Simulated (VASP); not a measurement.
# MnF2 (R-3m) in VASP: notebook

One crystal, MnF2, is run at these levels: PBE+U, LDA+U; tasks: single point.

Program: VASP 6.6.1. These are calculated values, not measurements. Logs are shortened: lines on timing, memory, paths and dates and some standing lists are left out, and cuts for length are marked.

## Step 1: The structure

Symmetry: R-3m, No. 166, trigonal system. The conventional cell has a = 3.174 Å, b = 3.174 Å, c = 14.393 Å, α = 90.00°, β = 90.00°, γ = 120.00°. Around Mn (site symmetry -3m) lie 6 F at 2.17 Å. Around F (site symmetry 3m) lie 3 Mn at 2.17 Å.

The cell was built by a generator and needn't be a form met in nature.

## Step 2: Single point, PBE+U, collinear spin, ferromagnetic start

Contents of INCAR:

```
SYSTEM = MnF2
ALGO     = Normal         ! electronic algorithm
EDIFF    = 1E-7           ! SCF threshold, eV
ENCUT    = 520            ! plane-wave cutoff, eV
GGA      = PE             ! functional
ISIF     = 2              ! what is computed and relaxed
ISMEAR   = 0              ! smearing method
ISPIN    = 2              ! spin polarisation
LASPH    = .TRUE.         ! aspherical terms in the spheres
LCHARG   = .TRUE.         ! write CHGCAR
LDAU     = .TRUE.         ! DFT+U
LDAUJ    = 0 0          
LDAUL    = 2 -1           ! shell
LDAUPRINT= 1            
LDAUTYPE = 2            
LDAUU    = 4 0            ! U, eV
LELF     = .TRUE.         ! ELF
LMAXMIX  = 4              ! l up to which the mixer works
LORBIT   = 11             ! projections on sites
LREAL    = .FALSE.        ! projectors in reciprocal space
LVHAR    = .TRUE.       
LWAVE    = .FALSE.        ! write WAVECAR
MAGMOM   = 4 0 0          ! initial moments
NELM     = 100            ! most SCF steps
PREC     = Accurate       ! precision mode
SIGMA    = 0.05           ! smearing width, eV
```

Contents of KPOINTS:

```
k-points
0
G
  7 7 7
  0 0 0
```

Contents of POSCAR:

```
MnF2
1.0
    1.5868133000      0.9161470900      4.7975342500
   -1.5868133000      0.9161470900      4.7975342500
    0.0000000000     -1.8322941800      4.7975342500
Mn F
1 2
Direct
    0.0000000000      0.0000000000      0.0000000000
    0.2520000000      0.2520000000      0.2520000000
    0.7480000000      0.7480000000      0.7480000000
```

Potentials or basis: VASP PAW PBE potentials, release 64 (Mn_pv, F).

Command:

```
$ cat potpaw_PBE.64/Mn_pv/POTCAR potpaw_PBE.64/F/POTCAR > POTCAR
$ mpirun -np 1 vasp_std > vasp.out
```

OUTCAR:

```text
SYSTEM = MnF2
   EDIFF = 1E-7
   ENCUT = 520
   GGA = PE
   ISIF = 2
   ISMEAR = 0
   ISPIN = 2
   LASPH = .TRUE.
   LORBIT = 11
   LREAL = .FALSE.
   NELM = 100
   PREC = Accurate

 ion  position               nearest neighbor table
   1  0.000  0.000  0.000-   3 2.17   3 2.17   2 2.17   2 2.17   3 2.17   2 2.17
   2  0.252  0.252  0.252-   1 2.17   1 2.17   1 2.17
   3  0.748  0.748  0.748-   1 2.17   1 2.17   1 2.17

  LATTYP: Found a trigonal (rhomboedric) cell.
 ALAT       =     5.1355269272
 COS(alpha) =     0.8090535270

  Lattice vectors:

 A1 = (   1.5868133000,   0.9161470900,   4.7975342500)
 A2 = (  -1.5868133000,   0.9161470900,   4.7975342500)
 A3 = (   0.0000000000,  -1.8322941800,   4.7975342500)

Analysis of symmetry for initial positions (statically):
=====================================================================
 Subroutine PRICEL returns:
 Original cell was already a primitive cell.

 Routine SETGRP: Setting up the symmetry group for a
 trigonal (rhombohedral) supercell.

 Subroutine GETGRP returns: Found 12 space group operations
 (whereof 12 operations were pure point group operations)
 out of a pool of 12 trial point group operations.

The static configuration has the point symmetry D_3d.

Analysis of symmetry for dynamics (positions and initial velocities):
=====================================================================
 Subroutine PRICEL returns:
 Original cell was already a primitive cell.

 Routine SETGRP: Setting up the symmetry group for a
 trigonal (rhombohedral) supercell.

 Subroutine GETGRP returns: Found 12 space group operations
 (whereof 12 operations were pure point group operations)
 out of a pool of 12 trial point group operations.

The dynamic configuration has the point symmetry D_3d.

Analysis of structural, dynamic, and magnetic symmetry:
=====================================================================
 Subroutine PRICEL returns:
 Original cell was already a primitive cell.

 Routine SETGRP: Setting up the symmetry group for a
 trigonal (rhombohedral) supercell.

 Subroutine GETGRP returns: Found 12 space group operations
 (whereof 12 operations were pure point group operations)
 out of a pool of 12 trial point group operations.

The overall configuration has the point symmetry D_3d.

 Subroutine INISYM returns: Found 12 space group operations
 (whereof 12 operations are pure point group operations),
 and found     1 'primitive' translations

----------------------------------------------------------------------------------------

                                     Primitive cell

  volume of cell :      41.8466

  direct lattice vectors                    reciprocal lattice vectors
     1.586813300  0.916147090  4.797534250     0.315096930  0.181921297  0.069480136
    -1.586813300  0.916147090  4.797534250    -0.315096930  0.181921297  0.069480136
     0.000000000 -1.832294180  4.797534250     0.000000000 -0.363842594  0.069480136

  length of vectors
     5.135526927  5.135526927  5.135526929     0.370417228  0.370417228  0.370417227

  position of ions in fractional coordinates (direct lattice)
     0.000000000  0.000000000  0.000000000
     0.252000000  0.252000000  0.252000000
     0.748000000  0.748000000  0.748000000

  ion indices of the primitive-cell ions
   primitive index   ion index
                 1           1
                 2           2
                 3           3

----------------------------------------------------------------------------------------

 KPOINTS: k-points

Automatic generation of k-mesh.
[... 77 lines left out ...]
   NELECT =      27.0000    total number of electrons
   NUPDOWN=      -1.0000    fix difference up-down
   EMIN   =  10.00;   EMAX   =-10.00  energy-range for DOS
   EFERMI =   0.00;   METHOD = LEGACY
   ISMEAR =     0;   SIGMA  =   0.05  broadening in eV -4-tet -1-fermi 0-gaus
   EFERMI_NEDOS =   21; number of points for ismear=-14 and -15
   IALGO  =     38    algorithm
   IMIX   =      4    mixing-type and parameters
     AMIX     =   0.40;   BMIX     =  1.00
     AMIX_MAG =   1.60;   BMIX_MAG =  1.00
  volume/ion in A,a.u.               =      13.95        94.13
  Fermi-wavevector in a.u.,A,eV,Ry     =   1.414629  2.673262 27.227651  2.001176
  Thomas-Fermi vector in A             =   2.536152
   LORBIT       =     11    0 simple, 1 ext, 2 COOP (PROOUT), +10 PAW based schemes
 LDA+U is selected, type is set to LDAUTYPE =  2
   angular momentum for each species LDAUL =     2   -1
   U (eV)           for each species LDAUU =   4.0  0.0
   J (eV)           for each species LDAUJ =   0.0  0.0
   GGA     = PE    functional components
   LHFCALC =     F    Hartree Fock is set to
   AEXX    =    0.0000 exact exchange contribution
   IVDW    =     0    specifies the selected vdW correction
   LEPSILON=     F    determine dielectric tensor
   LRPA    =     F    only Hartree local field effects (RPA)
 spin polarized calculation
 Gauss-broadening in eV      SIGMA  =   0.05
  energy-cutoff  :      520.00
  volume of cell :       41.85
 maximum number of plane-waves:      1144
 NGX is ok and might be reduce to    40
   NGX = 19   NGY = 19   NGZ = 19

 number of electron      27.0000002 magnetization       5.0107323

 Free energy of the ion-electron system (eV)
  ---------------------------------------------------
  ext. energy  EPLUGINS =         0.00000000
  ---------------------------------------------------
  free energy    TOTEN  =       -18.46730462 eV

  energy without entropy =      -18.46716656  energy(sigma->0) =      -18.46723559

atom =   1  type =  1  l = 2

 onsite density matrix

spin component  1

  0.9579  0.0000  0.0000  0.0166  0.0000
  0.0000  0.9677  0.0000  0.0000  0.0166
  0.0000  0.0000  0.9484 -0.0000  0.0000
  0.0166  0.0000 -0.0000  0.9677 -0.0000
  0.0000  0.0166  0.0000 -0.0000  0.9579

spin component  2

  0.0333 -0.0000 -0.0000  0.0225  0.0000
 -0.0000  0.0395  0.0000 -0.0000  0.0225
 -0.0000  0.0000  0.0126  0.0000  0.0000
  0.0225 -0.0000  0.0000  0.0395  0.0000
  0.0000  0.0225  0.0000  0.0000  0.0333

 occupancies and eigenvectors

  o =  0.0126  v =  0.0000  0.0000  0.0000  0.0000  0.0000  0.0000  0.0000  1.0000 -0.0000 -0.0000      0.0000  0.0000  0.0000  0.0000  0.0000  0.0000  0.0000  0.0000  0.0000  0.0000
  o =  0.0137  v =  0.0000  0.0000  0.0000  0.0000  0.0000  0.7540 -0.0000  0.0000 -0.6568  0.0000      0.0000  0.0000  0.0000  0.0000  0.0000  0.0000  0.0000  0.0000  0.0000  0.0000
  o =  0.0137  v =  0.0000  0.0000  0.0000  0.0000  0.0000  0.0000  0.6568 -0.0000 -0.0000 -0.7540      0.0000  0.0000  0.0000  0.0000  0.0000  0.0000  0.0000  0.0000  0.0000  0.0000
  o =  0.0591  v =  0.0000  0.0000  0.0000  0.0000  0.0000 -0.6568 -0.0000 -0.0000 -0.7540 -0.0000      0.0000  0.0000  0.0000  0.0000  0.0000  0.0000  0.0000  0.0000  0.0000  0.0000
  o =  0.0591  v =  0.0000  0.0000  0.0000  0.0000  0.0000  0.0000 -0.7540 -0.0000  0.0000 -0.6568      0.0000  0.0000  0.0000  0.0000  0.0000  0.0000  0.0000  0.0000  0.0000  0.0000
  o =  0.9455  v = -0.8008  0.0000  0.0000  0.5989  0.0000  0.0000  0.0000  0.0000  0.0000  0.0000      0.0000  0.0000  0.0000  0.0000  0.0000  0.0000  0.0000  0.0000  0.0000  0.0000
  o =  0.9455  v =  0.0000 -0.5989 -0.0000 -0.0000  0.8008  0.0000  0.0000  0.0000  0.0000  0.0000      0.0000  0.0000  0.0000  0.0000  0.0000  0.0000  0.0000  0.0000  0.0000  0.0000
  o =  0.9484  v =  0.0000 -0.0000  1.0000 -0.0000  0.0000  0.0000  0.0000  0.0000  0.0000  0.0000      0.0000  0.0000  0.0000  0.0000  0.0000  0.0000  0.0000  0.0000  0.0000  0.0000
  o =  0.9802  v = -0.5989  0.0000 -0.0000 -0.8008 -0.0000  0.0000  0.0000  0.0000  0.0000  0.0000      0.0000  0.0000  0.0000  0.0000  0.0000  0.0000  0.0000  0.0000  0.0000  0.0000
  o =  0.9802  v =  0.0000 -0.8008 -0.0000  0.0000 -0.5989  0.0000  0.0000  0.0000  0.0000  0.0000      0.0000  0.0000  0.0000  0.0000  0.0000  0.0000  0.0000  0.0000  0.0000  0.0000

 number of electron      27.0000002 magnetization       5.0000009

 Free energy of the ion-electron system (eV)
  ---------------------------------------------------
  ext. energy  EPLUGINS =         0.00000000
  ---------------------------------------------------
  free energy    TOTEN  =       -18.44596809 eV

  energy without entropy =      -18.44596809  energy(sigma->0) =      -18.44596809

 E-fermi :   0.7393     XC(G=0):  -9.4008

 val. band max:        0.3588503026   @ k =   0.4286   0.4286   0.4286
 cond. band min:       3.5796919143   @ k =   0.0000   0.0000   0.0000
 fundamental gap:      3.2208416117
 Fermi energy:         0.7393365676

 spin component 1

 k-point     1 :       0.0000    0.0000    0.0000
  band No.  band energies     occupation
      1     -47.8327      1.00000
      2     -47.8327      1.00000
      3     -47.8157      1.00000
      4     -21.6136      1.00000
      5     -21.1054      1.00000
      6      -4.8817      1.00000
[... 1049 lines left out ...]
     18      10.5247      0.00000
     19      15.2758      0.00000

 [... further k-points ...]
[... 5 lines left out ...]
  --------------------------------------------------------------------------------------
  -------------------------------------------------------------------------------------
  Total        1.0992667      1.0992667     -1.9143921      0.0000000      0.0000000      0.0000000
  in kB       42.0875160     42.0875164    -73.2961401      0.0000000      0.0000000      0.0000000
  external PRESSURE =       3.6262974 kB  Pullay stress =       0.0000000 kB

 VOLUME and BASIS-vectors are now :
 -----------------------------------------------------------------------------
  energy-cutoff  :      520.00
  volume of cell :       41.85
      direct lattice vectors                 reciprocal lattice vectors
     1.586813300  0.916147090  4.797534250     0.315096930  0.181921297  0.069480136
    -1.586813300  0.916147090  4.797534250    -0.315096930  0.181921297  0.069480136
     0.000000000 -1.832294180  4.797534250     0.000000000 -0.363842594  0.069480136

 POSITION                                       TOTAL-FORCE (eV/Angst)
 -----------------------------------------------------------------------------------
      0.00000      0.00000      0.00000         0.000000      0.000000      0.000000
      0.00000      0.00000      3.62694         0.000000     -0.000000      0.897217
      0.00000      0.00000     10.76567         0.000000      0.000000     -0.897217
 -----------------------------------------------------------------------------------
    total drift:                               -0.000000      0.000000     -0.000000

  FREE ENERGIE OF THE ION-ELECTRON SYSTEM (eV)
  ---------------------------------------------------
  free  energy   TOTEN  =       -18.4459680860 eV

  energy  without entropy=      -18.4459680860  energy(sigma->0) =      -18.44596809

 total charge

# of ion       s       p       d       tot
------------------------------------------
    1        0.167   6.141   4.940  11.248
    2        1.738   4.340   0.000   6.078
    3        1.738   4.340   0.000   6.078
--------------------------------------------------
tot          3.642  14.821   4.940  23.404

 magnetization (x)

# of ion       s       p       d       tot
------------------------------------------
    1        0.022   0.018   4.632   4.672
    2        0.005   0.060   0.000   0.066
    3        0.005   0.060   0.000   0.066
--------------------------------------------------
tot          0.032   0.139   4.632   4.804
```

Wall time 89 s (1 thread of AMD EPYC 9R45 (Zen 5), shared host); peak memory 0.27 GiB.

What came out:

* Free energy: -18.4460 eV
* Pressure: 0.4 GPa
* Largest force: 0.897 eV/Å
* Band gap on the k mesh: 3.22 eV, indirect (least direct gap 3.25 eV)
* Net moment: 5.00 μB per cell
* Site moments: Mn +4.67; F +0.07 μB
* Valence electrons inside the program's atomic spheres: Mn 11.25; F 6.08

Forces on the atoms (eV/Å):
```
Mn   0.000  0.000  0.000
F    0.000  0.000  0.897
F    0.000  0.000 -0.897
```

Levels at points of the mesh, in eV from the valence-band top:
Spin up:
| k point | band 13 | band 14 | band 15 | band 16 | band 17 | band 18 | band 19 |
| --- | --- | --- | --- | --- | --- | --- | --- |
| (0.00, 0.00, 0.00) | -2.13 | -1.36 | -0.03 | -0.03 | 3.22 | 8.57 | 12.32 |
Spin down:
| k point | band 7 | band 8 | band 9 | band 10 | band 11 | band 12 | band 13 | band 14 | band 15 | band 16 |
| --- | --- | --- | --- | --- | --- | --- | --- | --- | --- | --- |
| (0.00, 0.00, 0.00) | -3.02 | -3.02 | -2.33 | -2.33 | -2.00 | 4.19 | 5.74 | 5.74 | 5.88 | 6.68 |

Eigenvalues of the final occupation matrices:
```csv
site,spin,trace,eigenvalues
site 1 d,1,4.80,0.95 0.95 0.95 0.98 0.98
site 1 d,2,0.16,0.01 0.01 0.01 0.06 0.06
```

Caveat: an odd mesh through Γ misses points on the zone boundary, where band edges often lie; a cell with one magnetic atom can't hold antiferromagnetic order, which such compounds often take.

[end of part 1 of 2]
